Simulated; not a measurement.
Level of theory: DFT PBE, scalar-relativistic, plane waves, PAW. Settings: cutoff 420 eV, Γ-centred meshes spaced at most about 0.3 Å⁻¹, and about 0.25 Å⁻¹ or finer for metals (2π included), Gaussian smearing. No spin polarisation.

Temperature and zero-point effects are left out.

Two relaxed structures of Te4W:

A.

```cif
data_structure
_symmetry_space_group_name_H-M 'Ccce:1'
_symmetry_Int_Tables_number 68
_cell_length_a 6.3795
_cell_length_b 15.7212
_cell_length_c 6.3793
_cell_angle_alpha 90.000
_cell_angle_beta 90.000
_cell_angle_gamma 90.000
_cell_volume 639.80
loop_
_atom_site_label
_atom_site_type_symbol
_atom_site_symmetry_multiplicity
_atom_site_Wyckoff_symbol
_atom_site_fract_x
_atom_site_fract_y
_atom_site_fract_z
_atom_site_occupancy
Te1 Te 16 i 0.33406 0.10075 0.83401 1
W1 W 4 a 0.50000 0.00000 0.50000 1
```

B.

```cif
data_structure
_symmetry_space_group_name_H-M 'P4/mcc'
_symmetry_Int_Tables_number 124
_cell_length_a 6.7065
_cell_length_b 6.7065
_cell_length_c 6.8073
_cell_angle_alpha 90.000
_cell_angle_beta 90.000
_cell_angle_gamma 90.000
_cell_volume 306.17
loop_
_atom_site_label
_atom_site_type_symbol
_atom_site_symmetry_multiplicity
_atom_site_Wyckoff_symbol
_atom_site_fract_x
_atom_site_fract_y
_atom_site_fract_z
_atom_site_occupancy
Te1 Te 8 m 0.86219 0.30994 0.50000 1
W1 W 2 a 0.00000 0.00000 0.75000 1
```

Task: Which would you expect to be lower, and how large is the difference?

Result: B is lower, by 9 meV/atom. A has space group Ccce (No. 68), 32.0 Å³/atom and no gap on its mesh; B has space group P4/mcc (No. 124), 30.6 Å³/atom and no gap. A holds Te–Te pairs (shortest 2.99 Å); in B the shortest Te–Te distance is 3.15 Å, near bonding range too. Even the lower one lies +0.08 eV/atom against the reference forms of the elements (uncorrected), so neither is stable at this level. In A, around Te lie 2 W at 2.86 Å and 1 Te at 2.99 Å; W has 8 Te at 2.86 Å. In B, Te is surrounded by 2 W at 2.84 Å and 3 Te at 3.15–3.22 Å; around W lie 8 Te at 2.84 Å and 2 W at 3.40 Å. Both come from invented guesses. The lowest form computed isn't among them: it has space group P-1 (No. 2), 30.8 Å³/atom and lies 62 meV/atom below the best shown.

For metals, differences of a few meV/atom aren't resolved. Weakly bound directions are ill-defined at this level, which has no dispersion term (Ccce), and this can change margins and order among such cells. Spin–orbit coupling, which can matter for Te and W, is left out. Cells relaxed within their symmetry can be saddle points. Some candidate types were left out of the draw beforehand, so a known form may be missing.
